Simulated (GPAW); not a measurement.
**RuN in GPAW: convergence with plane-wave cutoff (eV)**

Crystal: RuN.

```
Ru N
1.0
     0.00000    2.44744    2.44744
     2.44744    0.00000    2.44744
     2.44744    2.44744    0.00000
Ru N
1 1
Direct
  0.00000 0.00000 0.00000
  0.25000 0.25000 0.25000
```

The cell comes from a database or a generator and needn't be the stable form of this composition.

* Program: GPAW 26.7.0
* Task: convergence study
* Functional: PBE
* Potentials or basis: GPAW PAW data sets (gpaw-data 1.2.1)
* Cutoff: 300 eV
* Basis: pw
* k mesh: 9 × 9 × 9
* Occupations: fermi-dirac, width 0.05 eV
* Spin: no spin polarisation

These are the settings of the first run; the series varies plane-wave cutoff (eV), with any setting tied to it.

Hardware: 1 thread of Arm Neoverse V1, on a shared host.

Q: The values tried are 300, 350, 400, 500, 600, 700, 800, 1000, 1200, loosest first. From which on does the pressure stay within 0.1 GPa of the tightest run that finished?

A: From 1000 on.

```
plane-wave cutoff (eV)  energy less the tightest run, at zero smearing (meV/atom)  pressure (GPa)  SCF cycles  CPU time (s)  peak memory (GiB)
                   300                                                    2645.83          -86.90          10           7.2               0.13
                   350                                                    1608.01          -75.30          10             8               0.13
                   400                                                     935.48          -63.31          10           8.2               0.13
                   500                                                     291.60          -46.59          10            14               0.14
                   600                                                      83.92          -39.00          10            13               0.15
                   700                                                      22.54          -35.93          10            24               0.16
                   800                                                       5.83          -34.83          10            25               0.17
                  1000                                                       0.76          -34.42          10            37               0.19
                  1200                                                       0.00          -34.41          10            42               0.21
```

Against the tightest run, the energy stays within 1 meV/atom from 1000 on. The tightest run that finished is the yardstick and may itself not be fully converged.

Caveat, for the tightest run too: the pressure on the cell as given is tens of GPa.
